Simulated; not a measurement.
**RbYbO₂ (NaFeO2-type structure)**

Computed with an electronic-structure code (plane waves, PAW, 420 eV cutoff): PBE, scalar-relativistic, collinear spin, 4×8×8 k-mesh, Gaussian smearing of 0.05 eV; PAW files: the program's generated set soft_2.

```yaml
crystal:
  lattice:
    - [3.47086, 2.00390, 13.02271]
    - [-1.73543, 1.00195, 6.51135]
    - [0.00000, -2.00390, 6.51135]
  atoms:
    - { symbol: Rb, position: [0.25000, 0.50000, 0.50000] }
    - { symbol: Yb, position: [0.00000, 0.00000, 0.00000] }
    - { symbol: O, position: [0.13768, 0.27535, 0.27535] }
    - { symbol: O, position: [0.36232, 0.72465, 0.72465] }
    - { symbol: Rb, position: [0.75000, 0.50000, 0.50000] }
    - { symbol: Yb, position: [0.50000, 0.00000, 0.00000] }
    - { symbol: O, position: [0.63768, 0.27535, 0.27535] }
    - { symbol: O, position: [0.86232, 0.72465, 0.72465] }
```

The start was a prototype's sites filled with these elements; the Crystallography Open Database holds the compound in this structure.

Starting moments: Yb 0.9 μB on each such atom, all parallel.

The run ends ferromagnetic, with site spin moments Yb 0.78; O 0.11 μB.

The cell above (space group R-3m at a tolerance of 0.05 Å) comes from a relaxation within its symmetry on a finer mesh. All atoms were then moved at random (spread 0.10 Å) and the cell was relaxed without symmetry.

Does the structure survive?

It returns: the energy ends within 0.1 meV/atom of the undisturbed cell and space group R-3m is found again (tolerance 0.05 Å). The test covers only distortions that fit this cell.

These numbers lack spin–orbit coupling. Site moments are of spin, integrated over atomic spheres. No antiparallel order was tried. The k-mesh is coarse, so small energy differences aren't converged.

Wall-clock times with 8 atoms in the input, where recorded: PBE single point, 78 s; PBE cell relaxation, 19 min. They ran on 2 threads of Arm Neoverse V2. Launch command: `dft run input.yaml --threads 2 --pin off --max-ram 2662MiB --backend cpu --events-out ev --progress --plain --runs-dir out`. The times give a sense of scale, and aren't a controlled comparison. The hosts were shared, and the program was a development build.
